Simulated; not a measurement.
## Relaxing RuBr₃

These are results of an electronic-structure code, DFT PBE, scalar-relativistic, plane waves, PAW, not measurements. Cutoff 420 eV, Γ-centred k mesh, Gaussian smearing, collinear spin, first started from parallel moments.

The start puts RuBr₃ on the ReO3 structure type (Pm-3m, No. 221), with Ru in place of Re, Br in place of O, at a guessed volume.

```
CELL_PARAMETERS angstrom
4.94350 0.00000 0.00000
0.00000 4.94350 0.00000
0.00000 0.00000 4.94350
ATOMIC_POSITIONS crystal
Ru 0.00000 0.00000 0.00000
Br 0.50000 0.00000 0.00000
Br 0.00000 0.50000 0.00000
Br 0.00000 0.00000 0.50000
```

Cell and atoms relax at zero pressure; the relaxation can't lower the symmetry of the start. After a coarse first stage the cell is made exact in the group found at 0.06 Å.

The zero of energy is the elements' standard structures at the same level; no fitted shifts are applied.

Problem. Which crystal results?

Solution. It keeps Pm-3m (No. 221). The result has the ReO3 structure. Conventional cell: a = 5.109 Å. Around Ru lie 6 Br at 2.55 Å; around Br lie 2 Ru at 2.55 Å.

Space group Pm-3m (No. 221). a = 5.109 Å, b = 5.109 Å, c = 5.109 Å, α = 90.00°, β = 90.00°, γ = 90.00°
```json
{"atom": "Ru", "site": "1a", "symmetry": "m-3m", "x": "0.0000", "y": "0.0000", "z": "0.0000"}
{"atom": "Br", "site": "3d", "symmetry": "4/mm.m", "x": "0.5000", "y": "0.0000", "z": "0.0000"}
```

Problem. What are its volume, energy, gap and moment?

Solution. The volume per atom is 33.34 Å³, the density is 4.24 g/cm³ and the energy over the elements is 0.07 eV/atom. The gap on the 10×10×10 mesh is 0 eV (a metal), the net moment per atom is 0.62 μB and the largest site moment is 1.67 μB.

The final run used a 10×10×10 mesh on its 4-atom cell and 0.10 eV smearing. For metals, differences of a few meV/atom aren't resolved. A structure relaxed within its symmetry needn't be a true minimum.

Cost: 3 runs of about 2.6 core-minutes in all, on Arm Neoverse V1 (shared hosts).